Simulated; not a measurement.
**Notes on ScPt$_{3}$**

```xyz
4
Lattice="3.8624 0.0836 0.0005 0.0836 3.9014 -0.0620 0.0005 -0.0620 3.9699" Properties=species:S:1:pos:R:3 pbc="T T T"
Pt    3.8784    1.9662    1.8194
Pt    2.0121    3.8806    1.9495
Pt    1.9407    1.8692    3.8577
Sc    3.8237    0.0531    3.8919
```

Level: PBE, spin-orbit coupling; 420 eV; 5×5×5 Γ-centred mesh; fermi-dirac occupations (width 0.1 eV); the program, fixed geometry.

The state carries no moments; the state need not be the lowest.

**Electronic structure.** It is a metal, with about 2.5 states/eV a cell as the mean within 0.25 eV of the Fermi level, mostly Pt d (72 %).
**Forces.** The largest is on Pt2: 1.46 eV/Å, components (-0.37, -0.38, -1.36). It makes 147° with the line to a nearest neighbour, Pt3 at 2.64 Å, pointing away from it.
**Formation energy.** -0.90 eV an atom against the elements' usual phases (free molecules for gases, crystals otherwise, with no correction for O₂ or N₂), so it is bound against them; other compounds may still compete. Relaxing would lower it.
**Stress.** The pressure is 19.4 GPa (compression positive), so with the atoms held at these fractions the cell would first expand; the forces are large, so a full relaxation may end otherwise. The principal stresses 10.6, 18.5, 29.2 GPa differ, so its shape would change too.

Origin: a known structure type with other elements, at an estimated volume, so it need not be a known compound. Caveats: the k mesh is coarse if the cell is a metal; atoms or cell far from equilibrium.

Cost: 60 s on 2 threads of Intel(R) Xeon(R) Platinum 8375C CPU @ 2.90GHz (Ice Lake), with other jobs on the host, peak memory 0.89 GiB (start from a saved density). The time holds forces, stress, Bader, DOS, ELF.
